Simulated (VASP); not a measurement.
# How strain moves the gap of TiO2 (Anatase)

How do the gap and the pressure of TiO2 (Anatase) answer to a change of volume or shape? All runs use PBE. Left out of this account: 1 further run (self-consistent run: a reference on another mesh). The start is a cell from a database of measured crystal structures.

Calculated with VASP 6.6.1; PBE; plane waves and PAW (Ti_sv, O).

**1. The starting structure**

Symmetry: I4_1/amd, No. 141, tetragonal system. The conventional cell has a = 3.784 Å, b = 3.784 Å, c = 9.515 Å, α = 90.00°, β = 90.00°, γ = 90.00°. Nearest to Ti lie 6 O at 1.93 to 1.98 Å. Nearest to O lie 3 Ti at 1.93 to 1.98 Å. Farther neighbours and most contacts between anions are not listed.

**2. Bands, cell as listed**

Levels along the symmetry lines show where the bands peak and cross; KPOINTS_OPT computes them in the converged potential. PBE, the usual starting point, adds the gradient of the density.

The input, INCAR:

```
SYSTEM = TiO2
PREC = Accurate
ENCUT = 520
EDIFF = 1E-06
NELM = 100
ISMEAR = -1
SIGMA = 0.05
LREAL = .FALSE.
ALGO = Normal
GGA = PE
NBANDS = 40
LASPH = .TRUE.
LORBIT = 11
LWAVE = .FALSE.
LCHARG = .FALSE.
KPAR = 4
```

The input, POSCAR:

```
TiO2
1.0
   -3.7842000000      0.0000000000      0.0000000000
    0.0000000000      3.7842000000      0.0000000000
    1.8921000000     -1.8921000000     -4.7573000000
Ti O
2 4
Direct
    0.0000000000      0.0000000000      0.0000000000
    0.7500000000      0.2500000000      0.5000000000
    0.7919000000      0.7919000000      0.5838000000
    0.5419000000      0.0419000000      0.0838000000
    0.9581000000      0.4581000000      0.9162000000
    0.2081000000      0.2081000000      0.4162000000
```

The input, KPOINTS:

```
Automatic mesh
0
Gamma
7 7 7
0 0 0
```

The input, KPOINTS_OPT:

```
Line mode
16
Line-mode
Reciprocal
  0.00000000   0.00000000   0.00000000 GAMMA
  0.50000000   0.50000000  -0.50000000 X

  0.50000000   0.50000000  -0.50000000 X
  0.57909283   0.42090717  -0.50000000 Y

  0.57909283   0.42090717  -0.50000000 Y
  0.57909283   0.00000000  -0.28954641 S

  0.57909283   0.00000000  -0.28954641 S
  0.00000000   0.00000000   0.00000000 GAMMA

  0.00000000   0.00000000   0.00000000 GAMMA
  0.00000000   0.00000000   0.50000000 Z

  0.00000000   0.00000000   0.50000000 Z
  0.42090717   0.00000000   0.28954641 S1

  0.42090717   0.00000000   0.28954641 S1
  0.50000000   0.00000000   0.00000000 N

  0.50000000   0.00000000   0.00000000 N
  0.50000000   0.50000000  -0.25000000 P

  0.50000000   0.50000000  -0.25000000 P
  0.42090717   0.42090717   0.07909283 Y1

  0.42090717   0.42090717   0.07909283 Y1
  0.00000000   0.00000000   0.50000000 Z

  0.50000000   0.50000000  -0.50000000 X
  0.50000000   0.50000000  -0.25000000 P
```

Potentials, in the order of the species: Ti_sv and O (PBE family, release 64).

Run with:

```sh
> mpirun -np 4 vasp_std
```

What it wrote:

```text
[banner, memory and clock lines left out]
running    4 mpi-ranks, on    1 nodes
 distrk:  each k-point on    1 cores,    4 groups
 distr:  one band on    1 cores,    1 groups

 POSCAR found type information on POSCAR TiO
 POSCAR found :  2 types and       6 ions
 LDA part: xc-table for (Slater+PW92), standard interpolation
 POSCAR, INCAR and KPOINTS ok, starting setup
 FFT: planning ... GRIDC
 FFT: planning ... GRID_SOFT
 FFT: planning ... GRID
 WAVECAR not read
 entering main loop
       N       E                     dE             d eps       ncg     rms          rms(c)
DAV:   1     0.631172005427E+03    0.63117E+03   -0.23076E+04  3200   0.139E+03
DAV:   2     0.158243748120E+02   -0.61535E+03   -0.55778E+03  3304   0.438E+02
DAV:   3    -0.662008175882E+02   -0.82025E+02   -0.80374E+02  4288   0.160E+02
DAV:   4    -0.708717707801E+02   -0.46710E+01   -0.46524E+01  4728   0.339E+01
DAV:   5    -0.710162118636E+02   -0.14444E+00   -0.14443E+00  4040   0.446E+00    0.322E+01
DAV:   6    -0.544710190704E+02    0.16545E+02   -0.40662E+01  4200   0.733E+01    0.116E+01
DAV:   7    -0.540334532542E+02    0.43757E+00   -0.77031E+00  3704   0.269E+01    0.100E+01
DAV:   8    -0.539790952045E+02    0.54358E-01   -0.41773E-01  3840   0.396E+00    0.823E+00
DAV:   9    -0.540698456813E+02   -0.90750E-01   -0.76376E-01  4760   0.121E+01    0.441E+00
DAV:  10    -0.538628909268E+02    0.20695E+00   -0.21053E-01  4048   0.477E+00    0.174E+00
DAV:  11    -0.538277540123E+02    0.35137E-01   -0.83583E-02  4536   0.269E+00    0.571E-01
DAV:  12    -0.538265112030E+02    0.12428E-02   -0.11131E-02  3680   0.665E-01    0.467E-01
DAV:  13    -0.538262354671E+02    0.27574E-03   -0.60830E-04  4600   0.336E-01    0.275E-01
DAV:  14    -0.538258562423E+02    0.37922E-03   -0.16352E-03  3744   0.239E-01    0.787E-02
DAV:  15    -0.538258473403E+02    0.89021E-05   -0.65317E-05  3816   0.595E-02    0.375E-02
DAV:  16    -0.538258251304E+02    0.22210E-04   -0.24640E-05  4904   0.631E-02    0.268E-03
DAV:  17    -0.538258256065E+02   -0.47617E-06   -0.28582E-06  3344   0.110E-02
   1 F= -.53825826E+02 E0= -.53825826E+02  d E =-.651222E-10
 Start KPOINTS_OPT (optional k-point list driver)
k-point batch [1-40\176]
       N       E                     dE             ncg
DAV:   1     0.122272151873E+03   -0.57491E+05     3208
DAV:   2    -0.227536715229E+05   -0.22876E+05     3288
DAV:   3    -0.257193553503E+05   -0.29657E+04     4312
DAV:   4    -0.259293474824E+05   -0.20999E+03     4776
DAV:   5    -0.259354164059E+05   -0.60689E+01     3784
DAV:   6    -0.259355083102E+05   -0.91904E-01     4280
DAV:   7    -0.259355101745E+05   -0.18643E-02     3792
DAV:   8    -0.259355102025E+05   -0.28008E-04     3560
DAV:   9    -0.259355102028E+05   -0.35477E-06     2264
[...]
k-point batch [161-176\176]
       N       E                     dE             ncg
DAV:   1     0.346682866560E+05   -0.29019E+05     1280
DAV:   2     0.254927946559E+05   -0.91755E+04     1312
DAV:   3     0.243068571225E+05   -0.11859E+04     1776
DAV:   4     0.242274438353E+05   -0.79413E+02     1776
DAV:   5     0.242249081581E+05   -0.25357E+01     1624
DAV:   6     0.242248814309E+05   -0.26727E-01     1664
DAV:   7     0.242248810576E+05   -0.37335E-03     1592
DAV:   8     0.242248810505E+05   -0.70334E-05     1344
DAV:   9     0.242248810503E+05   -0.17948E-06      992
```

The job ended after 2.6 min (4 MPI ranks of AMD EPYC 7R43, shared host; peak memory 0.97 GiB).

Lines that name or quote the potential files are left out of all logs, and their timing lines are given in words.

OUTCAR, selected parts (step 2):

```text
ion  position               nearest neighbor table
   1  0.000  0.000  0.000-   4 1.93   4 1.93   5 1.93   5 1.93   6 1.98   3 1.98
   2  0.750  0.250  0.500-   3 1.93   3 1.93   6 1.93   6 1.93   4 1.98   5 1.98
   3  0.792  0.792  0.584-   2 1.93   2 1.93   1 1.98
   4  0.542  0.042  0.084-   1 1.93   1 1.93   2 1.98
   5  0.958  0.458  0.916-   1 1.93   1 1.93   2 1.98
   6  0.208  0.208  0.416-   2 1.93   2 1.93   1 1.98

  LATTYP: Found a body centered tetragonal cell.
 ALAT       =     3.7842000000
 C/A-ratio  =     2.5142962846

 Subroutine GETGRP returns: Found 16 space group operations
 (whereof  8 operations were pure point group operations)

The static configuration has the point symmetry D_2d.
 The point group associated with its full space group is D_4h.

 Found     40 irreducible k-points:

   k-points           NKPTS =     40   k-points in BZ     NKDIM =     40   number of bands    NBANDS=     40

   dimension x,y,z NGX =    28 NGY =   28 NGZ =   42
   dimension x,y,z NGXF=    56 NGYF=   56 NGZF=   84

   ENCUT  =  520.0 eV  38.22 Ry    6.18 a.u.   7.04  7.04 10.15*2*pi/ulx,y,z

   NELECT =      48.0000    total number of electrons

 k-points in reciprocal lattice and weights: Automatic mesh
   0.00000000  0.00000000  0.00000000       0.003
   0.14285714  0.00000000  0.00000000       0.023
   0.28571429  0.00000000  0.00000000       0.023
   0.42857143  0.00000000 -0.00000000       0.023
   0.14285714  0.14285714  0.00000000       0.023
   0.28571429  0.14285714  0.00000000       0.047
   0.42857143  0.14285714  0.00000000       0.047
  -0.42857143  0.14285714  0.00000000       0.047
  -0.28571429  0.14285714 -0.00000000       0.047
[...]
0.00000000  0.00000000  0.42857143       0.006
   0.14285714  0.00000000  0.42857143       0.012

 average (electrostatic) potential at core
       1 -77.1146       2 -77.1146       3 -70.3100       4 -70.3100       5 -70.3100
       6 -70.3100

 E-fermi :   4.4456

 k-point     1 :       0.0000    0.0000    0.0000
  band No.  band energies     occupation
    ...
     20       2.6304      2.00000
     21       2.6414      2.00000
     22       2.6414      2.00000
     23       2.9300      2.00000
     24       2.9300      2.00000
     25       5.5049      0.00000
     26       6.2447      0.00000
     27       7.3838      0.00000
     28       7.3838      0.00000
     29       7.4103      0.00000
    ...

 k-point     2 :       0.1429    0.0000    0.0000
  band No.  band energies     occupation
    ...
     20       2.1991      2.00000
     21       2.4797      2.00000
     22       2.6327      2.00000
     23       2.7002      2.00000
     24       2.9467      2.00000
     25       5.9449      0.00000
     26       6.3249      0.00000
     27       6.9275      0.00000
     28       7.1236      0.00000
     29       7.3306      0.00000
    ...

 k-point     3 :       0.2857    0.0000    0.0000
  band No.  band energies     occupation
    ...
     20       1.6214      2.00000
     21       1.9115      2.00000
     22       2.5788      2.00000
     23       2.6075      2.00000
     24       2.8515      2.00000
     25       6.4190      0.00000
     26       6.7269      0.00000
     27       6.7870      0.00000
     28       6.9903      0.00000
     29       7.2717      0.00000
    ...

  Total        2.3091389      2.3091389      2.8959250      0.0000000      0.0000000      0.0000000
  in kB       54.3065145     54.3065145     68.1065990      0.0000000      0.0000000      0.0000000
  external PRESSURE =      58.9065426 kB  Pullay stress =       0.0000000 kB

  energy-cutoff  :      520.00
  volume of cell :       68.13
      direct lattice vectors                 reciprocal lattice vectors
    -3.784200000  0.000000000  0.000000000    -0.264256646  0.000000000 -0.105101633
     0.000000000  3.784200000  0.000000000     0.000000000  0.264256646 -0.105101633
     1.892100000 -1.892100000 -4.757300000     0.000000000  0.000000000 -0.210203267

 POSITION                                       TOTAL-FORCE (eV/Angst)
 -----------------------------------------------------------------------------------
      0.00000      0.00000      0.00000        -0.000000     -0.000000      0.000000
     -1.89210      0.00000     -2.37865         0.000000      0.000000      0.000000
     -1.89210      1.89210     -2.77731         0.000000      0.000000      0.124750
     -1.89210      0.00000     -0.39866        -0.000000     -0.000000      0.124750
     -1.89210      0.00000     -4.35864        -0.000000      0.000000     -0.124750
      0.00000      0.00000     -1.97999        -0.000000      0.000000     -0.124750
 -----------------------------------------------------------------------------------
    total drift:                               -0.000000      0.000000     -0.000000

  FREE ENERGIE OF THE ION-ELECTRON SYSTEM (eV)
  ---------------------------------------------------
  free  energy   TOTEN  =       -53.8258256065 eV

  energy  without entropy=      -53.8258256065  energy(sigma->0) =      -53.82582561

 total charge
# of ion       s       p       d       tot
------------------------------------------
    1        2.226   6.301   1.753  10.280
    2        2.226   6.301   1.753  10.280
    3        1.573   3.507   0.000   5.080
    4        1.573   3.507   0.000   5.080
    5        1.573   3.507   0.000   5.080
    6        1.573   3.507   0.000   5.080
--------------------------------------------------
tot         10.742  26.631   3.507  40.880

[... 3 further parts left out ...]
```

The cell is typed on its shortest vectors, so the axes of tensors and the coordinates of k-points follow the printed cell and not the standard setting. At this level the cell is under a pressure of 5.9 GPa, so at these settings it is away from equilibrium.

Numbers from this step:

```yaml
scf_cycles: 17
electrons: 48
bands: 40
irreducible_k_points: 40
symmetry_operations: 16
free_energy_toten: -53.8258 eV
fermi_energy: 4.446 eV
pressure: 5.891 GPa
metallic: no
least_gap_on_mesh_and_path: 2.095 eV
least_direct_gap_on_mesh_and_path: 2.440 eV
valence_top_at_k: 0.4333, 0.4333, -0.4333
conduction_bottom_at_k: 0, 0, 0
least_direct_gap_at_k: 0, 0, 0.2667
```

Electronic bands along the path, in eV, zero at the valence-band top; v1 is the highest filled band, c1 the lowest empty one:

```csv
point,v4,v3,v2,v1,c1,c2,c3,c4
Γ,-0.77,-0.77,-0.48,-0.48,2.10,2.84,3.97,3.97
0.47 of the way,-1.81,-1.03,-0.59,-0.26,2.95,3.10,3.47,3.66
X,-2.07,-2.07,-0.05,-0.05,3.33,3.33,3.80,3.80
0.53 of the way,-2.02,-2.02,-0.06,-0.06,3.32,3.32,3.79,3.79
Y,-1.91,-1.91,-0.09,-0.09,3.30,3.30,3.75,3.75
0.47 of the way,-1.94,-1.10,-0.47,-0.37,3.14,3.16,3.60,3.72
S,-1.20,-0.94,-0.91,-0.83,3.20,3.46,3.56,3.60
0.47 of the way,-1.53,-0.95,-0.83,-0.61,3.13,3.33,3.37,3.62
Γ,-0.77,-0.77,-0.48,-0.48,2.10,2.84,3.97,3.97
0.53 of the way,-1.10,-1.10,-0.23,-0.23,2.21,2.71,3.80,3.80
Z,-1.27,-1.27,-0.13,-0.13,2.45,2.45,3.76,3.76
0.53 of the way,-1.31,-0.69,-0.65,-0.60,2.74,3.25,3.36,3.52
S1,-1.20,-0.94,-0.91,-0.83,3.20,3.46,3.56,3.60
0.47 of the way,-1.47,-0.98,-0.84,-0.76,3.23,3.49,3.56,3.64
N,-1.97,-0.96,-0.85,-0.65,3.22,3.54,3.55,3.65
0.47 of the way,-1.89,-1.00,-0.60,-0.39,3.12,3.24,3.66,3.70
P,-1.60,-1.60,-0.25,-0.25,3.56,3.56,3.59,3.59
0.47 of the way,-1.87,-1.67,-0.19,-0.13,3.38,3.42,3.69,3.75
Y1,-1.91,-1.91,-0.09,-0.09,3.30,3.30,3.75,3.75
0.47 of the way,-1.15,-1.15,-0.49,-0.49,3.05,3.05,3.52,3.52
Z,-1.27,-1.27,-0.13,-0.13,2.45,2.45,3.76,3.76
jump to X,-2.07,-2.07,-0.05,-0.05,3.33,3.33,3.80,3.80
0.47 of the way,-1.83,-1.83,-0.13,-0.13,3.39,3.39,3.75,3.75
P,-1.60,-1.60,-0.25,-0.25,3.56,3.56,3.59,3.59
```

Of the projections kept (Ti, O), the largest for each band there; the rest of the weight can lie on other orbitals:

```csv
point,v4,v3,v2,v1,c1,c2,c3,c4
Γ,O 0.80,O 0.80,O 1.00,O 1.00,Ti 1.00,Ti 1.00,Ti 0.84,Ti 0.84
X,O 0.75,O 0.75,O 0.96,O 0.96,Ti 0.95,Ti 0.95,Ti 0.82,Ti 0.82
Y,O 0.76,O 0.76,O 0.96,O 0.96,Ti 0.95,Ti 0.95,Ti 0.83,Ti 0.83
S,O 0.91,O 0.90,O 0.95,O 0.84,Ti 0.90,Ti 0.97,Ti 0.85,Ti 0.94
Γ,O 0.80,O 0.80,O 1.00,O 1.00,Ti 1.00,Ti 1.00,Ti 0.84,Ti 0.84
Z,O 0.85,O 0.85,O 0.96,O 0.96,Ti 1.00,Ti 1.00,Ti 0.96,Ti 0.96
```

Force by atom:

```csv
atom,x (eV/Å),y (eV/Å),z (eV/Å),size
Ti1,0.000,0.000,0.000,0.000
Ti2,0.000,0.000,0.000,0.000
O3,0.000,0.000,0.125,0.125
O4,0.000,0.000,0.125,0.125
O5,0.000,0.000,-0.125,0.125
O6,0.000,0.000,-0.125,0.125
```

The gap is 2.10 eV, indirect.

(Continued in part 2 of 5.)

[Lines on the potential files, build, host, timing and source positions are cut from VASP's logs without a mark.]

[Logs are printed without paths, hosts, clocks, repeated set-up lines and the standing remarks that a program may print on its own settings, such as how far it seeks lower states.]

[Hosts, paths, dates, database ids (printed as entryN), source tags and the programs' standing remarks are cut or masked in the printed files.]

[A measured line is paired with the nearest computed mode of its activity, which favours agreement.]

[In band tables of VASP the shares of atoms and orbitals are scaled to a sum of 1 inside the atoms' spheres.]
